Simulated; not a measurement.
# SiTe2: how the settings move a single-point run

Question: which choices in the input matter for SiTe2? The cell is built on a prototype (CdCl2 type) and needn't be the phase found in nature.

Program: an electronic-structure code. Level of theory: reference: DFT, PBE, plane waves, PAW. These are calculated values, not measurements.

2 further runs of the same task are left out: 2 that didn't finish.

### 1 Starting point

It takes space group R-3m (No. 166, trigonal). Conventional cell: a = 3.775 Å, b = 3.775 Å, c = 20.638 Å, α = 90.00°, β = 90.00°, γ = 120.00°. Si (site symmetry -3m) is surrounded by 6 Te at 2.71 Å. Around Te (site symmetry 3m) lie 3 Si at 2.71 Å.

Coordinates:

```cif
data_structure
_symmetry_space_group_name_H-M 'P 1'
_symmetry_Int_Tables_number 1
_cell_length_a 7.2163
_cell_length_b 7.2163
_cell_length_c 7.2163
_cell_angle_alpha 30.329
_cell_angle_beta 30.329
_cell_angle_gamma 30.329
_cell_volume 84.92
loop_
_atom_site_label
_atom_site_type_symbol
_atom_site_fract_x
_atom_site_fract_y
_atom_site_fract_z
_atom_site_occupancy
Si1 Si 0.00000 0.00000 0.00000 1
Te1 Te 0.25520 0.25520 0.25520 1
Te2 Te 0.74480 0.74480 0.74480 1
```

### 2 Reference

input.yaml reads:

```yaml
crystal:
  lattice:
    - [1.8876949122, 1.0898611658, 6.8791868388]
    - [-1.8876949122, 1.0898611658, 6.8791868388]
    - [0.0, -2.1797223313, 6.8791868388]
  atoms:
    - { symbol: Si, position: [0.0, 0.0, 0.0] }
    - { symbol: Te, position: [0.2551965242, 0.2551965242, 0.2551965242] }
    - { symbol: Te, position: [0.7448034758, 0.7448034758, 0.7448034758] }
kpoints:
  mp_grid: { grid: [6, 6, 6] }
hamiltonian:
  xc: pbe
scf:
  occupations: { method: fermi_dirac, width: 0.02 }
  n_extra_bands: 4
output:
  forces: true
  stress: true
  eigenvalues: true
```

Run with:

```sh
> dft run input.yaml --threads 4 --pin off --max-ram 3686MiB --backend cpu --events-out ev --progress --plain --runs-dir out
```

What it wrote, cut to the lines that bear on the results:

```text
Warning: RAYON_NUM_THREADS=4 ignored (pool sized by the plan → 4); use --threads N
[...]
scf.n_extra_bands = 4 over 18 filled bands (N_el = 36.0): the run solves 22 bands
[...]
Pseudopotentials: kind: paw
Pseudopotential: Si, paw, valence charge 4, recommended cutoff 420 eV (normal), Si.paw
Pseudopotential: Te, paw, valence charge 16, recommended cutoff 420 eV (normal), Te.paw
Functional definition: PBE
[...]
Crystal: 3 atoms, lattice volume = 84.916 Å³
Basis set: ecut = 420 eV, 1661 PW (Γ), FFT grids on a1−a3, a2−a3, a3, exchange–correlation on 54×54×100 points (8 copies of the dense FFT grid, shifted against one another)
Bands: 22, of which v1, the nominal top of the filled ones, is band 18 counted from 1 (17 counted from 0)
Symmetry: 12 space group operations
Space group: R-3m (ITA 166), of the structure as read, at distance tolerance 4.4e-5 Å
k-points: 32 of 216
[...]
SCF iter   1: F=—  HF=-14595.564645 eV  |F-HF|=—  |Δ(HF+E_count)|=         —  Δρ=2.42e-3  dr2=8.08e-3  ethr=1.77e-3  ⟨swp⟩=7.0  Hψ=3665  notcnv=0
[...]
SCF iter   6: F=-14595.563142 eV  HF=-14595.563142 eV  |F-HF|=8.08e-9  |Δ(HF+E_count)|=   2.48e-7  Δρ=7.80e-6  dr2=4.19e-8  ethr=2.78e-10  ⟨swp⟩=4.3  Hψ=3362  notcnv=0
[...]
SCF converged after 6 iterations
Free energy (F): -14595.563142 eV
[...]
E sigma→0 (E₀):  -14595.561960 eV
Entropy (-TS):   -0.002364 eV (-0.788 meV/atom)
Fermi energy:    8.398875 eV
[...]
--- Forces (eV/Å), atoms counted from 1 ---
  atom   1  Si     0.00000000    -0.00000000     0.00000000
  atom   2  Te    -0.00000000    -0.00000000    -0.15169978
  atom   3  Te     0.00000000     0.00000000     0.15169978
[...]
--- Stress (GPa, compression-positive) ---
        1.072100       0.000000      -0.000000
        0.000000       1.072100       0.000000
       -0.000000       0.000000       1.948419
  P = ⅓ Tr σ = 1.3642 GPa (13.642 kbar)
--- Band table (eV; the first three rows and the last of 32) ---
  k-point 0: bands = ["-28.3555", "-28.3555", "-28.3551", "-28.3551", "-28.3009", "-28.3009", "-28.2981", "-28.2981", "-28.2852", "-28.2833", "-5.1863", "-3.1843", "1.7547", "7.4436", "7.7654", "7.7654", "8.2799", "8.2799", "9.3580", "11.5720", "11.6260", "11.6260"]
[...]
```

It took 1.6 s on 4 threads of Arm Neoverse N1, shared host; peak memory 0.39 GiB.

### 3 Changed: xc lda

input.yaml, as its differences from that of step 2:

```diff
@@ -12,3 +12,3 @@
 hamiltonian:
-  xc: pbe
+  xc: lda
 scf:
```

Run with:

```sh
> dft run input.yaml --threads 4 --pin off --max-ram 3686MiB --backend cpu --events-out ev --progress --plain --runs-dir out
```

What it wrote, cut to the lines that bear on the results:

```text
Warning: RAYON_NUM_THREADS=4 ignored (pool sized by the plan → 4); use --threads N
[...]
scf.n_extra_bands = 4 over 18 filled bands (N_el = 36.0): the run solves 22 bands
[...]
Pseudopotentials: kind: paw
Pseudopotential: Si, paw, valence charge 4, recommended cutoff 420 eV (normal), Si.paw
Pseudopotential: Te, paw, valence charge 16, recommended cutoff 420 eV (normal), Te.paw
Functional definition: SPW92
[...]
Crystal: 3 atoms, lattice volume = 84.916 Å³
Basis set: ecut = 420 eV, 1661 PW (Γ), FFT grids on a1−a3, a2−a3, a3
Bands: 22, of which v1, the nominal top of the filled ones, is band 18 counted from 1 (17 counted from 0)
Symmetry: 12 space group operations
Space group: R-3m (ITA 166), of the structure as read, at distance tolerance 4.4e-5 Å
k-points: 32 of 216
[...]
SCF iter   1: F=—  HF=-14262.938106 eV  |F-HF|=—  |Δ(HF+E_count)|=         —  Δρ=4.44e-3  dr2=8.37e-3  ethr=1.77e-3  ⟨swp⟩=7.1  Hψ=3661  notcnv=0
[...]
SCF iter   6: F=-14262.933422 eV  HF=-14262.933422 eV  |F-HF|=8.72e-9  |Δ(HF+E_count)|=   1.13e-7  Δρ=4.74e-6  dr2=2.53e-8  ethr=2.78e-10  ⟨swp⟩=6.1  Hψ=3005  notcnv=0
[...]
SCF converged after 6 iterations
Free energy (F): -14262.933422 eV
[...]
E sigma→0 (E₀):  -14262.932358 eV
Entropy (-TS):   -0.002129 eV (-0.710 meV/atom)
Fermi energy:    8.089180 eV
[...]
--- Forces (eV/Å), atoms counted from 1 ---
  atom   1  Si     0.00000000     0.00000000    -0.00000000
  atom   2  Te    -0.00000000     0.00000000     0.04783841
  atom   3  Te     0.00000000    -0.00000000    -0.04783841
[...]
--- Stress (GPa, compression-positive) ---
       -2.446362       0.000000      -0.000000
        0.000000      -2.446362       0.000000
       -0.000000       0.000000      -1.138582
  P = ⅓ Tr σ = -2.0104 GPa (-20.104 kbar)
--- Band table (eV; the first three rows and the last of 32) ---
[... band rows left out ...]
[...]
```

Wall time 1.6 s (4 threads of Arm Neoverse N1, shared host); peak memory 0.38 GiB.

A change of functional puts the total energy on another scale; the pressure goes from 1.4 to -2.0 GPa and the largest force goes from 0.15 to 0.05 eV/Å. At this fixed cell a lower pressure means that this functional prefers a smaller volume than the reference.

### 4 Changing settings: occupations.method methfessel_paxton, occupations.width 0.05

input.yaml, as its differences from that of step 2:

```diff
@@ -14,3 +14,3 @@
 scf:
-  occupations: { method: fermi_dirac, width: 0.02 }
+  occupations: { method: methfessel_paxton, width: 0.05 }
   n_extra_bands: 4
```

Run with:

```sh
> dft run input.yaml --threads 4 --pin off --max-ram 3686MiB --backend cpu --events-out ev --progress --plain --runs-dir out
```

What it wrote, cut to the lines that bear on the results:

```text
Warning: RAYON_NUM_THREADS=4 ignored (pool sized by the plan → 4); use --threads N
[...]
scf.n_extra_bands = 4 over 18 filled bands (N_el = 36.0): the run solves 22 bands
[...]
Pseudopotentials: kind: paw
Pseudopotential: Si, paw, valence charge 4, recommended cutoff 420 eV (normal), Si.paw
Pseudopotential: Te, paw, valence charge 16, recommended cutoff 420 eV (normal), Te.paw
Functional definition: PBE
[...]
Crystal: 3 atoms, lattice volume = 84.916 Å³
Basis set: ecut = 420 eV, 1661 PW (Γ), FFT grids on a1−a3, a2−a3, a3, exchange–correlation on 54×54×100 points (8 copies of the dense FFT grid, shifted against one another)
Bands: 22, of which v1, the nominal top of the filled ones, is band 18 counted from 1 (17 counted from 0)
Symmetry: 12 space group operations
Space group: R-3m (ITA 166), of the structure as read, at distance tolerance 4.4e-5 Å
k-points: 32 of 216
[...]
Free energy (F): -14595.561949 eV
[...]
E sigma→0 (E₀):  -14595.561906 eV
Entropy (-TS):   -0.000172 eV (-0.057 meV/atom)
Fermi energy:    8.401509 eV
Step filling:    the computed levels leave a gap of 0.0372 eV = 0.7 smearing widths at the electron count; against every level under it full and every level over it empty, smearing changes F+E_penalty+E_count by +0.077 meV and its σ→0 estimate by +0.120 meV
[...]
--- Forces (eV/Å), atoms counted from 1 ---
  atom   1  Si     0.00000000     0.00000000    -0.00000000
  atom   2  Te    -0.00000000    -0.00000000    -0.14844264
  atom   3  Te     0.00000000     0.00000000     0.14844264
[...]
--- Stress (GPa, compression-positive) ---
        1.067103       0.000000      -0.000000
        0.000000       1.067103       0.000000
       -0.000000       0.000000       1.938795
  P = ⅓ Tr σ = 1.3577 GPa (13.577 kbar)
--- Band table (eV; the first three rows and the last of 32) ---
[... band rows left out ...]
[...]
```

Wall time 1.6 s (4 threads of Arm Neoverse N1, shared host); peak memory 0.39 GiB.

Changing the smearing hardly moves the energy: 0.0 meV/atom.

### 5 Changing settings: occupations.method gaussian, occupations.width 0.05

input.yaml, as its differences from that of step 2:

```diff
@@ -14,3 +14,3 @@
 scf:
-  occupations: { method: fermi_dirac, width: 0.02 }
+  occupations: { method: gaussian, width: 0.05 }
   n_extra_bands: 4
```

Run with:

```sh
> dft run input.yaml --threads 4 --pin off --max-ram 3686MiB --backend cpu --events-out ev --progress --plain --runs-dir out
```

What it wrote, cut to the lines that bear on the results:

```text
Warning: RAYON_NUM_THREADS=4 ignored (pool sized by the plan → 4); use --threads N
[...]
scf.n_extra_bands = 4 over 18 filled bands (N_el = 36.0): the run solves 22 bands
[...]
Pseudopotentials: kind: paw
Pseudopotential: Si, paw, valence charge 4, recommended cutoff 420 eV (normal), Si.paw
Pseudopotential: Te, paw, valence charge 16, recommended cutoff 420 eV (normal), Te.paw
Functional definition: PBE
[...]
Crystal: 3 atoms, lattice volume = 84.916 Å³
Basis set: ecut = 420 eV, 1661 PW (Γ), FFT grids on a1−a3, a2−a3, a3, exchange–correlation on 54×54×100 points (8 copies of the dense FFT grid, shifted against one another)
Bands: 22, of which v1, the nominal top of the filled ones, is band 18 counted from 1 (17 counted from 0)
Symmetry: 12 space group operations
Space group: R-3m (ITA 166), of the structure as read, at distance tolerance 4.4e-5 Å
k-points: 32 of 216
[...]
SCF iter   1: F=—  HF=-14595.564575 eV  |F-HF|=—  |Δ(HF+E_count)|=         —  Δρ=2.40e-3  dr2=7.99e-3  ethr=1.77e-3  ⟨swp⟩=6.8  Hψ=3607  notcnv=0
[...]
SCF iter   6: F=-14595.563092 eV  HF=-14595.563092 eV  |F-HF|=1.60e-8  |Δ(HF+E_count)|=   3.30e-7  Δρ=8.43e-6  dr2=4.05e-8  ethr=2.78e-10  ⟨swp⟩=4.5  Hψ=3356  notcnv=0
[...]
SCF converged after 6 iterations
Free energy (F): -14595.563092 eV
[...]
E sigma→0 (E₀):  -14595.561960 eV
Entropy (-TS):   -0.002263 eV (-0.754 meV/atom)
Fermi energy:    8.398833 eV
[...]
--- Forces (eV/Å), atoms counted from 1 ---
  atom   1  Si     0.00000000     0.00000000     0.00000000
  atom   2  Te    -0.00000000    -0.00000000    -0.15094883
  atom   3  Te     0.00000000     0.00000000     0.15094883
[...]
--- Stress (GPa, compression-positive) ---
        1.076060       0.000000      -0.000000
        0.000000       1.076060       0.000000
       -0.000000       0.000000       1.940897
  P = ⅓ Tr σ = 1.3643 GPa (13.643 kbar)
--- Band table (eV; the first three rows and the last of 32) ---
[... band rows left out ...]
[...]
```

It took 1.6 s on 4 threads of Arm Neoverse N1, shared host; peak memory 0.39 GiB.

Changing the smearing leaves the energy as it was (0.0 meV/atom).

### 6 Variant: mixing.ndim 2

input.yaml, as its differences from that of step 2:

```diff
@@ -16,2 +16,4 @@
   n_extra_bands: 4
+  mixing: { ndim: 2 }
+  max_iter: 80
 output:
```

Run with:

```sh
> dft run input.yaml --threads 4 --pin off --max-ram 3686MiB --backend cpu --events-out ev --progress --plain --runs-dir out
```

What it wrote, cut to the lines that bear on the results:

```text
Warning: RAYON_NUM_THREADS=4 ignored (pool sized by the plan → 4); use --threads N
[...]
scf.n_extra_bands = 4 over 18 filled bands (N_el = 36.0): the run solves 22 bands
[...]
Pseudopotentials: kind: paw
Pseudopotential: Si, paw, valence charge 4, recommended cutoff 420 eV (normal), Si.paw
Pseudopotential: Te, paw, valence charge 16, recommended cutoff 420 eV (normal), Te.paw
Functional definition: PBE
[...]
Crystal: 3 atoms, lattice volume = 84.916 Å³
Basis set: ecut = 420 eV, 1661 PW (Γ), FFT grids on a1−a3, a2−a3, a3, exchange–correlation on 54×54×100 points (8 copies of the dense FFT grid, shifted against one another)
Bands: 22, of which v1, the nominal top of the filled ones, is band 18 counted from 1 (17 counted from 0)
Symmetry: 12 space group operations
Space group: R-3m (ITA 166), of the structure as read, at distance tolerance 4.4e-5 Å
k-points: 32 of 216
[...]
SCF iter   1: F=—  HF=-14595.564645 eV  |F-HF|=—  |Δ(HF+E_count)|=         —  Δρ=2.42e-3  dr2=8.08e-3  ethr=1.77e-3  ⟨swp⟩=7.0  Hψ=3665  notcnv=0
[...]
SCF iter   6: F=-14595.563142 eV  HF=-14595.563142 eV  |F-HF|=1.95e-8  |Δ(HF+E_count)|=   3.66e-7  Δρ=1.02e-5  dr2=9.68e-8  ethr=2.78e-10  ⟨swp⟩=4.7  Hψ=3442  notcnv=0
[...]
SCF converged after 6 iterations
Free energy (F): -14595.563142 eV
[...]
E sigma→0 (E₀):  -14595.561960 eV
Entropy (-TS):   -0.002364 eV (-0.788 meV/atom)
Fermi energy:    8.398931 eV
[...]
--- Forces (eV/Å), atoms counted from 1 ---
  atom   1  Si     0.00000000     0.00000000    -0.00000000
  atom   2  Te    -0.00000000    -0.00000000    -0.15172165
  atom   3  Te     0.00000000     0.00000000     0.15172165
[...]
--- Stress (GPa, compression-positive) ---
        1.072337       0.000000      -0.000000
        0.000000       1.072337       0.000000
       -0.000000       0.000000       1.948383
  P = ⅓ Tr σ = 1.3644 GPa (13.644 kbar)
--- Band table (eV; the first three rows and the last of 32) ---
[... band rows left out ...]
[...]
```

Run time: 1.6 s. Hardware: 4 threads of Arm Neoverse N1, shared host; peak memory 0.39 GiB.

Energy and cycle count are those of the reference, so the change (mixing) left the result and the number of cycles as they were.

### 7 Changed: occupations.method cold, occupations.width 0.05

input.yaml, as its differences from that of step 2:

```diff
@@ -14,3 +14,3 @@
 scf:
-  occupations: { method: fermi_dirac, width: 0.02 }
+  occupations: { method: cold, width: 0.05 }
   n_extra_bands: 4
```

Run with:

```sh
> dft run input.yaml --threads 4 --pin off --max-ram 3686MiB --backend cpu --events-out ev --progress --plain --runs-dir out
```

What it wrote, cut to the lines that bear on the results:

```text
Warning: RAYON_NUM_THREADS=4 ignored (pool sized by the plan → 4); use --threads N
[...]
scf.n_extra_bands = 4 over 18 filled bands (N_el = 36.0): the run solves 22 bands
[...]
Pseudopotentials: kind: paw
Pseudopotential: Si, paw, valence charge 4, recommended cutoff 420 eV (normal), Si.paw
Pseudopotential: Te, paw, valence charge 16, recommended cutoff 420 eV (normal), Te.paw
Functional definition: PBE
[...]
Crystal: 3 atoms, lattice volume = 84.916 Å³
Basis set: ecut = 420 eV, 1661 PW (Γ), FFT grids on a1−a3, a2−a3, a3, exchange–correlation on 54×54×100 points (8 copies of the dense FFT grid, shifted against one another)
Bands: 22, of which v1, the nominal top of the filled ones, is band 18 counted from 1 (17 counted from 0)
Symmetry: 12 space group operations
Space group: R-3m (ITA 166), of the structure as read, at distance tolerance 4.4e-5 Å
k-points: 32 of 216
[...]
Free energy (F): -14595.562107 eV
[...]
E sigma→0 (E₀):  -14595.561950 eV
Entropy (-TS):   -0.000472 eV (-0.157 meV/atom)
Fermi energy:    8.402762 eV
Step filling:    the computed levels leave a gap of 0.0379 eV = 0.8 smearing widths at the electron count; against every level under it full and every level over it empty, smearing changes F+E_penalty+E_count by -0.071 meV and its σ→0 estimate by +0.086 meV
[...]
--- Forces (eV/Å), atoms counted from 1 ---
  atom   1  Si     0.00000000     0.00000000    -0.00000000
  atom   2  Te    -0.00000000    -0.00000000    -0.14278997
  atom   3  Te     0.00000000     0.00000000     0.14278997
[...]
--- Stress (GPa, compression-positive) ---
        1.082466       0.000000      -0.000000
        0.000000       1.082466       0.000000
       -0.000000       0.000000       1.908448
  P = ⅓ Tr σ = 1.3578 GPa (13.578 kbar)
--- Band table (eV; the first three rows and the last of 32) ---
[... band rows left out ...]
[...]
```

Wall time 1.6 s (4 threads of Arm Neoverse N1, shared host); peak memory 0.39 GiB.

Changing the smearing hardly moves the energy: 0.0 meV/atom.

### 8 Variant: occupations.width 0.2

input.yaml, as its differences from that of step 2:

```diff
@@ -14,3 +14,3 @@
 scf:
-  occupations: { method: fermi_dirac, width: 0.02 }
+  occupations: { method: fermi_dirac, width: 0.2 }
   n_extra_bands: 4
```

Run with:

```sh
> dft run input.yaml --threads 4 --pin off --max-ram 3686MiB --backend cpu --events-out ev --progress --plain --runs-dir out
```

What it wrote, cut to the lines that bear on the results:

```text
Warning: RAYON_NUM_THREADS=4 ignored (pool sized by the plan → 4); use --threads N
[...]
scf.n_extra_bands = 4 over 18 filled bands (N_el = 36.0): the run solves 22 bands
[...]
Pseudopotentials: kind: paw
Pseudopotential: Si, paw, valence charge 4, recommended cutoff 420 eV (normal), Si.paw
Pseudopotential: Te, paw, valence charge 16, recommended cutoff 420 eV (normal), Te.paw
Functional definition: PBE
[...]
Crystal: 3 atoms, lattice volume = 84.916 Å³
Basis set: ecut = 420 eV, 1661 PW (Γ), FFT grids on a1−a3, a2−a3, a3, exchange–correlation on 54×54×100 points (8 copies of the dense FFT grid, shifted against one another)
Bands: 22, of which v1, the nominal top of the filled ones, is band 18 counted from 1 (17 counted from 0)
Symmetry: 12 space group operations
Space group: R-3m (ITA 166), of the structure as read, at distance tolerance 4.4e-5 Å
k-points: 32 of 216
[...]
SCF iter   1: F=—  HF=-14595.667320 eV  |F-HF|=—  |Δ(HF+E_count)|=         —  Δρ=2.51e-3  dr2=8.90e-3  ethr=1.77e-3  ⟨swp⟩=6.0  Hψ=3343  notcnv=0
[...]
SCF iter   6: F=-14595.665477 eV  HF=-14595.665477 eV  |F-HF|=1.61e-9  |Δ(HF+E_count)|=   1.86e-7  Δρ=5.81e-6  dr2=1.96e-8  ethr=2.78e-10  ⟨swp⟩=4.2  Hψ=3794  notcnv=0
[...]
SCF converged after 6 iterations
Free energy (F): -14595.665477 eV
[...]
E sigma→0 (E₀):  -14595.565679 eV
Entropy (-TS):   -0.199594 eV (-66.531 meV/atom)
Fermi energy:    8.392628 eV
[...]
--- Forces (eV/Å), atoms counted from 1 ---
  atom   1  Si     0.00000000     0.00000000    -0.00000000
  atom   2  Te    -0.00000000    -0.00000000    -0.20592675
  atom   3  Te     0.00000000     0.00000000     0.20592675
[...]
--- Stress (GPa, compression-positive) ---
        1.423689       0.000000      -0.000000
        0.000000       1.423689       0.000000
       -0.000000       0.000000       2.071399
  P = ⅓ Tr σ = 1.6396 GPa (16.396 kbar)
--- Band table (eV; the first three rows and the last of 32) ---
[... band rows left out ...]
[...]
```

It took 1.7 s on 4 threads of Arm Neoverse N1, shared host; peak memory 0.39 GiB.

Changing the smearing moves the energy by -1.2 meV/atom (σ→0 values), and the largest force goes from 0.15 to 0.21 eV/Å.

### 9 All runs together

```tsv
run	ending	energy change	pressure (GPa)	gap (eV)	force (eV/Å)	cycles	time
reference	converged	0	1.4	0.00	0.15	6	1.6 s
1: xc lda	converged	not comparable	-2.0	0.00	0.05	6	1.6 s
2: occupations.method methfessel_paxton, occupations.width 0.05	converged	0.0 meV/atom (σ→0)	1.4	0.00	0.15	6	1.6 s
3: occupations.method gaussian, occupations.width 0.05	converged	0.0 meV/atom (σ→0)	1.4	0.00	0.15	6	1.6 s
4: mixing.ndim 2	converged	0.0 meV/atom	1.4	0.00	0.15	6	1.6 s
5: occupations.method cold, occupations.width 0.05	converged	0.0 meV/atom (σ→0)	1.4	0.00	0.14	6	1.6 s
6: occupations.width 0.2	converged	-1.2 meV/atom (σ→0)	1.6	0.00	0.21	6	1.7 s
```

Residual by cycle in the longest SCF loop of each run; runs are numbered as in the table. The quantity is the density residual dr2, in eV.

```tsv
cycle	reference	run 1	run 2	run 3	run 4	run 5	run 6
1	0.00808	0.00837	0.00853	0.00799	0.00808	0.00817	0.0089
2	4.5e-4	8.4e-4	5.6e-4	4.2e-4	4.5e-4	3.0e-4	4.2e-4
3	6.7e-5	1.2e-4	6.7e-5	6.7e-5	6.7e-5	6.3e-5	3.6e-5
4	9.7e-6	7.2e-6	1.4e-5	8.9e-6	8.2e-6	6.4e-6	6.1e-6
5	1.6e-6	4.9e-7	1.3e-6	1.9e-6	1.9e-6	2.1e-6	9.3e-7
6	4.2e-8	2.5e-8	5.7e-8	4.0e-8	9.7e-8	5.3e-8	2.0e-8
```

What this shows: The pressure spans -2.0 to 1.6 GPa over the reference and the converged variants. Semilocal functionals close small gaps, so the missing gap need not be the real solid's.
